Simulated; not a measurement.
The system is CrN.

```
CELL_PARAMETERS angstrom
2.60648 0.00000 0.00000
0.00000 2.60648 0.00000
0.00000 0.00000 2.60648
ATOMIC_POSITIONS crystal
Cr 0.00000 0.00000 0.00000
N 0.50000 0.50000 0.50000
```

The cell comes from a database or a generator and needn't be the stable form of this composition.

Base run:

- Program: an electronic-structure code
- Functional: PBE
- Potentials or basis: built-in PAW
- Cutoff: 420 eV (not typed: the program's choice for these potentials)
- k mesh: 10 × 10 × 10
- Occupations: fermi-dirac, width 0.05 eV
- Spin: no spin polarisation

Its results: band gap on the k mesh none (metal or under the smearing width); pressure -32.4 GPa.

Question: The run is repeated on the same cell with these changes: spin from no spin polarisation to collinear spin, ferromagnetic start. What comes out?

Answer: Band gap on the k mesh none (metal or under the smearing width); pressure -27.1 GPa; net moment 1.08 μB per cell; site moments Cr +1.15; N -0.21 μB.

Caveats: the pressure on the cell as given is tens of GPa (some runs); the moment fell far below its start of 4.5 μB, so a state of higher moment may lie lower in energy (some runs); a cell with one magnetic atom can't hold antiferromagnetic order, which such compounds often take (some runs).

Of two timed runs behind this (PBE single point; inputs of 2 atoms), the shorter took 0.74 s of wall time and the longer 2.1 s, on 2 threads of Intel Xeon Platinum 8375C (Ice Lake). Launch command: `dft run input.yaml --threads 2 --pin off --max-ram 5632MiB --backend cpu --events-out ev --progress --plain --runs-dir out`. The hosts were shared with other jobs. The program was a development build.
